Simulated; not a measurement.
**The Ag atom: HSE06 and PBE0 beside PBE**

How do the levels and moments change when part of the exchange is made exact, and what does it cost? PBE is run first for comparison.

Method: DFT, plane waves (420 eV) with PBE-made PAW files, scalar-relativistic; functionals as named at each step.

### Step 1. The system in its box

A box of 14.0 × 14.4 × 14.8 Å, with unequal sides, keeps the periodic images far apart.

As a file:

```
CELL_PARAMETERS angstrom
14.00000 0.00000 0.00000
0.00000 14.40000 0.00000
0.00000 0.00000 14.80000
ATOMIC_POSITIONS crystal
Ag 0.50000 0.50000 0.50000
```

### Step 2. PBE

The run with PBE.

input.yaml

```yaml
crystal:
  lattice:
    - [14.0, 0.0, 0.0]
    - [0.0, 14.4, 0.0]
    - [0.0, 0.0, 14.8]
  atoms:
    - { symbol: Ag, position: [0.5, 0.5, 0.5], spin: 1.0 }
  symmetry: { detect: false, time_reversal: true }
hamiltonian:
  xc: pbe
  pseudopotentials:
    kind: paw
    paw:
      Ag: "pseudopotentials/Ag.paw"
basis:
  ecutwfc: 420
  fft_grid_basis: typed
kpoints:
  mp_grid: { grid: [1, 1, 1], shift: [0, 0, 0] }
magnetization:
  spin_polarized: true
scf:
  occupations: { method: fermi_dirac, width: 0.01 }
```

On the command line:

```sh
> dft run input.yaml --threads 4 --pin off --max-ram 10240MiB --backend cpu --events-out ev --progress --plain --runs-dir out
```

Output, cut to the lines that bear on the results:

```text
Warning: RAYON_NUM_THREADS=4 ignored (pool sized by the plan → 4); use --threads N
[...]
Pseudopotentials: kind: paw
Pseudopotential: Ag, paw, valence charge 19, recommended cutoff 420 eV (normal), <dir>
Functional definition: PBE
[...]
Crystal: 1 atoms, lattice volume = 2983.680 Å³
Basis set: ecut = 420 eV, 58327 PW (Γ)
Bands: 14, of which v1, the nominal top of the filled ones, is band 10 counted from 1 (9 counted from 0)
Symmetry: 1 space group operations
k-points: 1
[...]
Starting moments: Σ|m| = 1 μB on 1 of 1 site
[...]
SCF iter   1: F=—  HF=-7587.767840 eV  |F-HF|=—  |Δ(HF+E_count)|=         —  Δρ=4.76e-3 (↑4.76e-3 ↓4.74e-3)  dr2=5.87e-5  dr2_m=6.17e-1  M=1.000 μB ∫|m|=1.000 μB  β_m=0.30  ethr=2.54e-7  ⟨swp⟩=5.0  Hψ=274  notcnv=0
[...]
spin=Collinear: Resta preconditioning applied to the charge; magnetization (m = ρ↑ − ρ↓) channel mixes plain (no charge-response kernel on spin).
[...]
spin-set hold released at iteration 2 (site moments show no strong build): the magnetisation degrees of freedom join the quasi-Newton model from the next iteration; the mixer history was kept
[...]
SCF iter   9: F=-7588.026227 eV  HF=-7588.026227 eV  |F-HF|=7.64e-11  |Δ(HF+E_count)|=  1.42e-10  Δρ=5.06e-8 (↑1.14e-8 ↓5.06e-8)  dr2=1.26e-10  dr2_m=1.29e-11  M=1.000 μB ∫|m|=1.055 μB  ethr=1.63e-11  ⟨swp⟩=2.5  Hψ=55  notcnv=0
[...]
iteration 9: the least curvature of the free energy that was read at this close is 0.755 (0.914 in the run's own bands): not negative
SCF converged after 9 iterations
Magnetization: 1.0000 μB (10.0000 up, 9.0000 down)
Absolute magnetization: 1.0564 μB (∫|ρ↑−ρ↓|, with the PAW one-centre terms)
Spin contamination: 0.0013 ħ² per cell (⟨S²⟩ above its minimum at these occupations)
Per-site moments (μB) at R_I (Å): [(0.999947078468279, 5.775)]
Free energy (F): -7588.026227 eV
[...]
E sigma→0 (E₀):  -7588.026227 eV
Fermi energy:    -4.216702 eV
[...]
--- Band table (eV) ---
  k-point 0 ↑: bands = ["-94.8303", "-58.3622", "-58.3622", "-58.3622", "-7.3756", "-7.3756", "-7.3756", "-7.3756", "-7.3756", "-4.6049", "-0.8411", "-0.8394", "-0.8373", "-0.0897"]
[...]
```

It took 8.8 s on 4 threads of Arm Neoverse V2, shared host; peak memory 1.6 GiB.

### Step 3. HSE06

The run with HSE06.

input.yaml: that of step 2 with these lines changed.

```diff
@@ -9,3 +9,3 @@
 hamiltonian:
-  xc: pbe
+  xc: hse06
   pseudopotentials:
```

On the command line:

```sh
> dft run input.yaml --threads 4 --pin off --max-ram 10240MiB --backend cpu --events-out ev --progress --plain --runs-dir out
```

Output, cut to the lines that bear on the results:

```text
Warning: RAYON_NUM_THREADS=4 ignored (pool sized by the plan → 4); use --threads N
[...]
[... 2 set-up lines as earlier in the session ...]
Functional definition: HSE06
[...]
Crystal: 1 atoms, lattice volume = 2983.680 Å³
Basis set: ecut = 420 eV, 58327 PW (Γ)
Bands: 14, of which v1, the nominal top of the filled ones, is band 10 counted from 1 (9 counted from 0)
[... 1 set-up line as earlier in the session ...]
k-points: 1
[...]
Starting moments: Σ|m| = 1 μB on 1 of 1 site
[...]
SCF iter   1: F=—  HF=-7587.768078 eV  |F-HF|=—  |Δ(HF+E_count)|=         —  Δρ=4.82e-3 (↑4.82e-3 ↓4.68e-3)  dr2=5.12e-4  dr2_m=6.16e-1  M=1.000 μB ∫|m|=1.000 μB  β_m=0.30  ethr=2.30e-6  ⟨swp⟩=20.0  Hψ=323  notcnv=7  reapply=2
[...]
hybrid SCF converged: 2 outer / 10 inner (+8 warm-up), last move |dexx| = 9.52e-8 eV, tail = 4.50e-8 eV
Magnetization: 1.0000 μB (10.0000 up, 9.0000 down)
Absolute magnetization: 1.0586 μB (∫|ρ↑−ρ↓|, with the PAW one-centre terms)
Spin contamination: 0.0013 ħ² per cell (⟨S²⟩ above its minimum at these occupations)
Per-site moments (μB) at R_I (Å): [(0.9999473652992774, 5.775)]
Free energy (F): -7591.430581 eV
Frozen-core exchange: fock
[...]
E sigma→0 (E₀):  -7591.430581 eV
Fermi energy:    -3.941588 eV
[...]
--- Band table (eV) ---
  k-point 0 ↑: bands = ["-99.9597", "-62.1554", "-62.1554", "-62.1554", "-8.7458", "-8.7458", "-8.7458", "-8.7458", "-8.7458", "-4.8032", "-0.6458"]
[...]
  guard bands above this table: 3 of the run's 14 bands. The solve was not asked for them (output.publish_guard_bands: true or output.eigenvalues: true publishes all)
```

Run time: 13 s. Hardware: 4 threads of Arm Neoverse V2, shared host; peak memory 2.3 GiB.

### Step 4. PBE0

The run with PBE0.

input.yaml: that of step 3 with these lines changed.

```diff
@@ -9,3 +9,3 @@
 hamiltonian:
-  xc: hse06
+  xc: pbe0
   pseudopotentials:
```

On the command line:

```sh
> dft run input.yaml --threads 4 --pin off --max-ram 10240MiB --backend cpu --events-out ev --progress --plain --runs-dir out
```

Output, cut to the lines that bear on the results:

```text
Warning: RAYON_NUM_THREADS=4 ignored (pool sized by the plan → 4); use --threads N
[...]
[... 2 set-up lines as earlier in the session ...]
Functional definition: PBE0
[...]
Crystal: 1 atoms, lattice volume = 2983.680 Å³
Basis set: ecut = 420 eV, 58327 PW (Γ)
Bands: 14, of which v1, the nominal top of the filled ones, is band 10 counted from 1 (9 counted from 0)
[... 1 set-up line as earlier in the session ...]
k-points: 1
[...]
Starting moments: Σ|m| = 1 μB on 1 of 1 site
[...]
SCF iter   1: F=—  HF=-7587.768084 eV  |F-HF|=—  |Δ(HF+E_count)|=         —  Δρ=4.82e-3 (↑4.82e-3 ↓4.68e-3)  dr2=5.20e-4  dr2_m=6.16e-1  M=1.000 μB ∫|m|=1.000 μB  β_m=0.30  ethr=2.33e-6  ⟨swp⟩=20.0  Hψ=323  notcnv=7  reapply=2
[...]
hybrid SCF converged: 2 outer / 9 inner (+8 warm-up), last move |dexx| = 1.07e-7 eV, tail = 5.37e-8 eV
Magnetization: 1.0000 μB (10.0000 up, 9.0000 down)
Absolute magnetization: 1.0579 μB (∫|ρ↑−ρ↓|, with the PAW one-centre terms)
Spin contamination: 0.0013 ħ² per cell (⟨S²⟩ above its minimum at these occupations)
Per-site moments (μB) at R_I (Å): [(0.9999443723247272, 5.775)]
Free energy (F): -7590.807150 eV
Frozen-core exchange: fock
[...]
E sigma→0 (E₀):  -7590.807150 eV
Fermi energy:    -3.947938 eV
[...]
--- Band table (eV) ---
  k-point 0 ↑: bands = ["-100.3891", "-62.5796", "-62.5796", "-62.5796", "-9.1541", "-9.1541", "-9.1541", "-9.1541", "-9.1541", "-5.1904", "-0.3404"]
[...]
  guard bands above this table: 3 of the run's 14 bands. The solve was not asked for them (output.publish_guard_bands: true or output.eigenvalues: true publishes all)
```

Run time: 12 s. Hardware: 4 threads of Arm Neoverse V2, shared host; peak memory 2.3 GiB.

### Step 5. Side by side

```tsv
functional	gap between levels	Fermi energy (eV)	magnetic state	SCF cycles	exchange loops	CPU time
PBE	0.78 eV	-4.217	total moment 1.00 μB	9	-	32 s
HSE06	1.72 eV	-3.942	total moment 1.00 μB	18	2	42 s
PBE0	2.48 eV	-3.948	total moment 1.00 μB	17	2	40 s
```

### Step 6. Results

```
                                   quantity                 value
                                   PBE: gap               0.78 eV
                        PBE: magnetic state  total moment 1.00 μB
                                 HSE06: gap               1.72 eV
                      HSE06: magnetic state  total moment 1.00 μB
          HSE06: SCF cycles, exchange loops                 18, 2
           HSE06: CPU time over that of PBE                   1.3
                                  PBE0: gap               2.48 eV
                       PBE0: magnetic state  total moment 1.00 μB
           PBE0: SCF cycles, exchange loops                 17, 2
            PBE0: CPU time over that of PBE                   1.3
HSE06: above the element's usual form (fcc)          2.38 eV/atom
```

In words: Exact exchange widens the gap from 0.78 eV (PBE) to 1.72 eV (HSE06). HSE06 cost 1.3 times the CPU time of PBE. PBE0 gives a gap of 2.48 eV. The exchange operator of HSE06 was renewed in 2 outer loops. The atom lies 2.38 eV above the element's usual form under HSE06 (from a run of its own). Absolute energies differ from functional to functional, by eV per atom at times, and say nothing by themselves.
